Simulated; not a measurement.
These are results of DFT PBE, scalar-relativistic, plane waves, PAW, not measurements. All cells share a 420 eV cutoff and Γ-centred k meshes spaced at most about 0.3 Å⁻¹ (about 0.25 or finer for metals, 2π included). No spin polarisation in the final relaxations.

Temperature and zero-point effects are left out.

Two relaxed structures of Zn3SO2:

A.

```
CELL_PARAMETERS angstrom
3.46028 0.00000 0.00000
-1.73014 2.99669 0.00000
0.00000 0.00000 8.51126
ATOMIC_POSITIONS crystal
Zn 0.00000 0.00000 0.03412
Zn 0.33333 0.66667 0.63645
Zn 0.66667 0.33333 0.33372
S 0.33333 0.66667 0.91096
O 0.66667 0.33333 0.56784
O 0.00000 0.00000 0.26692
```

B.

```
CELL_PARAMETERS angstrom
3.26206 0.00000 0.00000
-1.63103 2.82503 0.00000
0.00000 0.00000 7.93304
ATOMIC_POSITIONS crystal
Zn 0.66667 0.33333 0.30235
Zn 0.33333 0.66667 0.69765
Zn 0.00000 0.00000 0.00000
S 0.00000 0.00000 0.50000
O 0.66667 0.33333 0.85035
O 0.33333 0.66667 0.14965
```

Task: Which would you expect to be lower, and how large is the difference?

Result: A is lower, by 214 meV/atom. A has S and O ordered on zinc blende sites, space group P3m1 (No. 156), 14.7 Å³/atom and no gap on its mesh; B has S and O ordered on rock salt sites, space group P-3m1 (No. 164), 12.2 Å³/atom and no gap. Counting O or S atoms around Zn (for each partner element, those within 1.25 times its shortest distance or 1.15 times the sum of covalent radii, where it is the nearest in units of that sum or under 1.3; the shortest distance is added where it is long for a bond; a slash parts the counts of unlike sites), A has Zn 4 and B has Zn 6/6 from 2.2 Å. The lower one is the more open, so pressure narrows the difference. Both come from invented guesses.

The zero gap of P3m1, P-3m1 may come from the functional, which often closes small gaps. Cells relaxed within their symmetry can be saddle points.

Timing: of two of the runs behind this (PBE cell relaxation; inputs of 6 atoms), the shorter needed 96 s of wall time and the longer 1.9 min, on one thread of Arm Neoverse V2. Launch command: `dft run input.yaml --threads 1 --pin off --max-ram 2560MiB --backend cpu --events-out ev --progress --plain --runs-dir out`. The hosts were shared, and the program was a development build.
